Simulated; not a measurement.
## Kick test of a cell of BeS

The cell was found from a structure generator's guess, not taken from experiment.

Theory: DFT PBE, scalar-relativistic, plane waves, PAW. Cutoff 420 eV; k points 6×6×6 on the computed 8-atom cell (Γ-centred); Gaussian smearing, width 0.02 eV; no spin polarisation.

The cell below (8 atoms, space group I4cm (No. 108)) is relaxed within its symmetry.

```
CELL_PARAMETERS angstrom
-3.37458 3.37458 2.83877
3.37458 -3.37458 2.83877
3.37458 3.37458 -2.83877
ATOMIC_POSITIONS crystal
Be 0.54578 0.04578 0.22232
Be 0.82346 0.32346 0.77768
Be 0.04578 0.82346 0.50000
Be 0.32346 0.54578 0.50000
S 0.65755 0.47321 0.50000
S 0.97321 0.15755 0.50000
S 0.15755 0.65755 0.18434
S 0.47321 0.97321 0.81566
```

For the test it was strained at random (σ = 1.5 % a component), the atoms were moved at random (σ = 0.05 Å), and all was relaxed again on a coarse 4×4×4 mesh (in the run’s order of axes) with 0.10 eV smearing, with no symmetry imposed.

**Question.** Is the structure stable against such a distortion?

**Answer.** It returns, within 1 meV/atom of the unmoved cell on that mesh and with the same symmetry when read at 0.1 Å. No instability shows in this cell; modes of other wave vectors, which need another repeat, aren't tested. Another cell of BeS relaxed alike, in P6_3mc, lies 88 meV/atom lower, so this cell isn't the stable form at this level.

Wall time of the runs, where recorded: PBE single point (8 atoms), 4.5 s; PBE cell relaxation (3 runs, 4 to 8 atoms), 12 to 69 s each. They ran on one thread of Arm Neoverse V1. Launch command of the longest: `dft run input.yaml --threads 1 --pin off --max-ram 2560MiB --backend cpu --events-out ev --progress --plain --runs-dir out`. This isn't a like-for-like benchmark. The hosts were shared, and the program was a development build.
